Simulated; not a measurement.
The calculation used an electronic-structure code, DFT PBE, scalar-relativistic, plane waves, PAW. All cells share a 420 eV cutoff and Γ-centred k meshes spaced at most about 0.3 Å⁻¹ (about 0.25 or finer for metals, 2π included). No spin polarisation.

These are static total energies at zero pressure.

Two forms of Sr2Al2O were relaxed alike.

A.

```
Sr Al O
1.0
     3.73528    0.00000    0.00000
    -1.86764    3.23485    0.00000
     0.00000    0.00000    9.91566
Sr Al O
2 2 1
Direct
  0.66667 0.33333 0.84994
  0.33333 0.66667 0.15006
  0.66667 0.33333 0.41081
  0.33333 0.66667 0.58919
  0.00000 0.00000 0.00000
```

B.

```
Sr Al O
1.0
     2.11540    1.22133    7.81399
    -2.11540    1.22133    7.81399
     0.00000   -2.44265    7.81399
Sr Al O
2 2 1
Direct
  0.60673 0.60673 0.60673
  0.39327 0.39327 0.39327
  0.16888 0.16888 0.16888
  0.83112 0.83112 0.83112
  0.00000 0.00000 0.00000
```

Problem. Which form is favoured at zero pressure, and by what margin per atom?

Solution. B is lower, by 12 meV/atom. A has space group P-3m1 (No. 164), 24.0 Å³/atom and no gap on its mesh; B has space group R-3m (No. 166), 24.2 Å³/atom and no gap. Counting Al or Sr atoms around O (for each partner element, those within 1.25 times its shortest distance or 1.15 times the sum of covalent radii, where it is the nearest in units of that sum or under 1.3), A and B both have O 6. Both come from invented guesses. The lowest form computed isn't among them: it has space group P2/m (No. 10), 27.2 Å³/atom and lies 84 meV/atom below the best shown.

The k mesh leaves some 4 meV/atom of noise in the energy of each metallic cell. A magnetic state wasn't ruled out in cells without spin, among them P-3m1, R-3m. Cells relaxed within their symmetry can be saddle points. Some candidate types were left out of the draw beforehand, so a known form may be missing.
